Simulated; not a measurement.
**TiB: stable or not**

The structure comes from a generated guess, relaxed at this level; another structure or a mixture of phases may lie lower.

Theory: DFT PBE, scalar-relativistic, plane waves, PAW. Cutoff 420 eV, Γ-centred 16×16×16 mesh (4-atom cell), Gaussian smearing of 0.10 eV, no spin polarisation.

```
Ti B
1.0
     1.64219   -4.24402    0.00000
     1.64219    4.24402    0.00000
     0.00000    0.00000    3.05360
Ti B
2 2
Direct
  0.85622 0.14378 0.25000
  0.14378 0.85622 0.75000
  0.55821 0.44179 0.25000
  0.44179 0.55821 0.75000
```

Energies over the elements count from the elements' standard structures at the same level, with no fitted energy shifts.

Q: These tests were run: energy against the elements; random kick, then relaxation without symmetry; phonons at Γ. What do they show?

A:

| test | result |
| --- | --- |
| energy against the elements | −0.84 eV/atom |
| random kick, then relaxation without symmetry | returns |
| phonons at Γ | lowest optical mode 302 cm⁻¹ |

It fails none of these tests. Other phases of the system weren't compared here, so this isn't yet thermodynamic stability. Phonons away from Γ weren't computed.

The kick test ran on a coarse mesh. The run for the phonons used a 16×16×16 k mesh and Fermi–Dirac smearing of 0.15 eV.

Wall times, where recorded: PBE single point (2 runs, 4 atoms), 2.8 to 12 s each; PBE cell relaxation (4 atoms), 99 s; PBE phonon run, 5.8 min. They ran on one thread of Intel Xeon Platinum 8259CL (Skylake/Cascade Lake). The times give a sense of scale, and aren't a controlled comparison. The hosts were shared with other jobs. The program was a development build.
